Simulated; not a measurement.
A run of the program is set up as follows.

The input input:

```
crystal:
  lattice:
    - [3.60865777, 0.0, 0.0]
    - [-1.80432888, 3.1251893, 0.0]
    - [0.0, 0.0, 3.52187119]
  atoms:
    - { symbol: Ti, position: [0.0, 0.0, 0.0] }
    - { symbol: S, position: [0.6666666667, 0.3333333333, 0.5] }
hamiltonian:
  xc: r2scan0
  pseudopotentials: { kind: paw }
kpoints:
  mp_grid: { grid: [5, 5, 4] }
scf:
  occupations: { method: fermi_dirac, width: 0.05 }
output:
  forces: true
  stress: true
  eigenvalues: true
  write_density: true
  write_potential: true
  elf: true
  volumetric_format: npy
```

(1) Predict the pressure.

(2) What does it give for the band gap on the k mesh?

Results:

(1) -25.6 GPa.

(2) none (metal or under the smearing width).

Caveat: the k mesh is coarse (spacing up to 0.45 Å⁻¹), so the values aren't converged, least of all with exact exchange; so large a pressure means that the cell lies far from this level's equilibrium, or that cutoff or potentials fall short; the PAW data sets come from PBE, with cores solved anew for the run's functional, which leaves a small shift of forces and pressure; the thresholds are loose for stress.

Timing: the r2SCAN0 single point behind this (2 atoms in its input) took 52 s of wall time on one NVIDIA H100 GPU, with 2 threads of AMD EPYC 7R13 (Zen 3). The host was shared with other jobs. The program was a development build.
